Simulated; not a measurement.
Theory: DFT PBE, scalar-relativistic, plane waves, PAW. All cells share a 420 eV cutoff and Γ-centred k meshes spaced at most about 0.3 Å⁻¹ (about 0.25 or finer for metals, 2π included). Spin is collinear in cells that carry moments; the others ran without spin or lost their moments.

Each guess is relaxed in cell and atoms at zero pressure, on a coarse mesh first where it starts far from rest and then on a converged one. The steps can't lower the symmetry of the start, but it can rise. Energies are static (0 K, no zero-point motion).

Two unrelaxed guesses for Yb2Zr:

A.

```yaml
crystal:
  lattice:
    - [0.00000, 3.22070, 3.22070]
    - [3.22070, 0.00000, 3.22070]
    - [3.22070, 3.22070, 0.00000]
  atoms:
    - { symbol: Yb, position: [0.25000, 0.25000, 0.25000] }
    - { symbol: Yb, position: [0.75000, 0.75000, 0.75000] }
    - { symbol: Zr, position: [0.00000, 0.00000, 0.00000] }
```

B.

```yaml
crystal:
  lattice:
    - [0.00000, 4.06767, 4.06767]
    - [4.06767, 0.00000, 4.06767]
    - [4.06767, 4.06767, 0.00000]
  atoms:
    - { symbol: Yb, position: [0.12500, 0.12500, 0.12500] }
    - { symbol: Yb, position: [0.62500, 0.12500, 0.12500] }
    - { symbol: Yb, position: [0.12500, 0.12500, 0.62500] }
    - { symbol: Yb, position: [0.12500, 0.62500, 0.12500] }
    - { symbol: Zr, position: [0.50000, 0.50000, 0.50000] }
    - { symbol: Zr, position: [0.75000, 0.75000, 0.75000] }
```

Question: Do they relax into the same structure? If not, which is lower?

Answer: No. B ends lower, by 289 meV/atom. A: Fm-3m at 22.3 Å³/atom → Fm-3m (fluorite type) at 35.1 Å³/atom; B: Fd-3m at 22.4 Å³/atom → Fd-3m (cubic Laves (C15) type) at 28.9 Å³/atom. Counting all near atoms (those within 1.25 times the shortest distance at each site; a plus sign parts nearer from farther groups), the end of A has Yb 4+6, Zr 8 and the end of B has Yb 6+6, Zr 16. End of A. Conventional cell: a = 7.494 Å. Yb has 4 Zr at 3.24 Å and 6 Yb at 3.75 Å; around Zr lie 8 Yb at 3.24 Å. End of B. Conventional cell: a = 8.851 Å. Around Yb lie 6 Yb at 3.13 Å and 6 Zr at 3.67 Å; Zr is surrounded by 12 Yb at 3.67 Å and 4 Zr at 3.83 Å.

Ends held by symmetry can be saddle points. Neither end is the lowest form computed: that has space group P6/mmm (No. 191) and lies 0.33 eV/atom below the better end. Even the lowest of the cells shown lies +0.58 eV/atom against the elements. The 4f shell of Yb is treated without a Hubbard U. Another magnetic order may lie lower. Some structure types and database cells were kept out of the candidates from the start, so a known form may be missing.
